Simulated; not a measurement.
## Energy ranking of Si3Cl2 structures

These are results of DFT PBE, scalar-relativistic, plane waves, PAW, not measurements. All cells share a 420 eV cutoff and Γ-centred k meshes spaced at most about 0.3 Å⁻¹ (about 0.25 or finer for metals, 2π included). No spin polarisation.

Energies over the elements count from the elements' standard structures at the same level (Cl₂ as a molecule), with no fitted energy shifts.

These are static total energies at zero pressure. Larger cells and other orderings weren't all tried, so the list isn't exhaustive. For metals, differences of a few meV/atom aren't resolved. Weakly bound directions are ill-defined at this level, which has no dispersion term (P-42_1m, P2_1/m, C222_1, R-3m, P-3m1), and this can change margins and order among such cells. Kohn–Sham gaps at this level usually fall short of measured ones.

Invented guesses were relaxed alike, and ends that match in structure were merged. ΔE counts from the first row. Coordination counts Cl atoms around Si (those within 1.25 times the shortest such distance or 1.15 times the sum of covalent radii; a plus sign parts nearer from farther groups; the shortest distance is added where it is long for a bond; a slash parts the counts of unlike sites). The ends were matched against large subsets of the Crystallography Open Database and the Materials Project, so a missing match doesn't prove that a structure is unreported.

| # | reached from | type and space group | atoms | Å³/atom | coordination | ΔE (meV/atom) | gap on mesh (eV) | in databases |
| --- | --- | --- | --- | --- | --- | --- | --- | --- |
| 1 | Cu3Se2 type (P-42_1m) | P-42_1m (No. 113) | 10 | 19.7 | Si 1/4+4 from 3.3 Å | 0 | 0.36 | no match |
| 2 | Nb2Se3 type (P2_1/m) | P2_1/m (No. 11) | 10 | 28.9 | Si 1/5+1 from 3.6 Å | 31 | 0.00 | no match |
| 3 | random cell | C222_1 (No. 20) | 10 | 42.9 | Si 1/2+2 from 3.8 Å | 94 | 1.40 | no match |
| 4 | anti-tetradymite type (R-3m) | R-3m (No. 166) | 5 | 29.5 | Si 6 from 2.6 Å/6 from 4.6 Å | 225 | 0.00 | no match |
| 5 | anti-A-type sesquioxide type (P-3m1) | P-3m1 (No. 164) | 5 | 30.8 | Si 4 from 4.8 Å/6 from 2.6 Å | 226 | 0.00 | no match |
| 6 | Ni3S2 type (R32) | R32 (No. 155) | 5 | 19.9 | Si 2+2 from 2.6 Å | 744 | 0.00 | no match |

The lowest: Space group P-42_1m (No. 113), tetragonal, a = 5.953 Å, c = 5.573 Å. Si on a site of symmetry -4 has 4 Si at 2.50 Å; Si on a site of symmetry m is surrounded by 1 Cl at 2.13 Å and 3 Si at 2.47–2.50 Å; around Cl lies 1 Si at 2.13 Å. Its energy over the elements is −0.276 eV/atom. Whether it is stable depends on the other phases of the system, which aren't compared here. An observed structure of this formula, if there is one, may be missing.

```cif
data_structure
_symmetry_space_group_name_H-M 'P-42_1m'
_symmetry_Int_Tables_number 113
_cell_length_a 5.9527
_cell_length_b 5.9527
_cell_length_c 5.5726
_cell_angle_alpha 90.000
_cell_angle_beta 90.000
_cell_angle_gamma 90.000
_cell_volume 197.46
loop_
_atom_site_label
_atom_site_type_symbol
_atom_site_symmetry_multiplicity
_atom_site_Wyckoff_symbol
_atom_site_fract_x
_atom_site_fract_y
_atom_site_fract_z
_atom_site_occupancy
Si1 Si 2 a 0.50000 0.50000 0.00000 1
Si2 Si 4 e 0.14666 0.64666 0.81574 1
Cl1 Cl 4 e 0.18791 0.68791 0.43908 1
```

The second: Space group P2_1/m (No. 11), monoclinic, a = 8.245 Å, b = 3.740 Å, c = 10.067 Å, β = 111.6°. Si on its first site has 1 Cl at 2.13 Å and 2 Si at 2.51 Å; Si on its second site has 5 Si at 2.38–2.51 Å; Si on its third site is surrounded by 1 Cl at 2.07 Å and 3 Si at 2.38–2.42 Å; around Cl on its first site lies 1 Si at 2.07 Å; 1 more site not described. Counting Cl atoms around Si, the first has Si 1/4+4 from 3.3 Å and the second has Si 1/5+1 from 3.6 Å. The first holds Si–Si nets (shortest 2.47 Å); the second holds Si–Si chains (shortest 2.38 Å). Cells relaxed within their symmetry can be saddle points.

Space group P2_1/m (No. 11). a = 8.245 Å, b = 3.740 Å, c = 10.067 Å, α = 90.00°, β = 111.56°, γ = 90.00°
```csv
atom,site,symmetry,x,y,z
Si,2e,m,0.9079,0.7500,0.7841
Si,2e,m,0.0689,0.7500,0.3747
Si,2e,m,0.8364,0.7500,0.4615
Cl,2e,m,0.5763,0.7500,0.3272
Cl,2e,m,0.1665,0.7500,0.9387
```

Some types were kept out of the candidates beforehand, so the set may lack a known form.
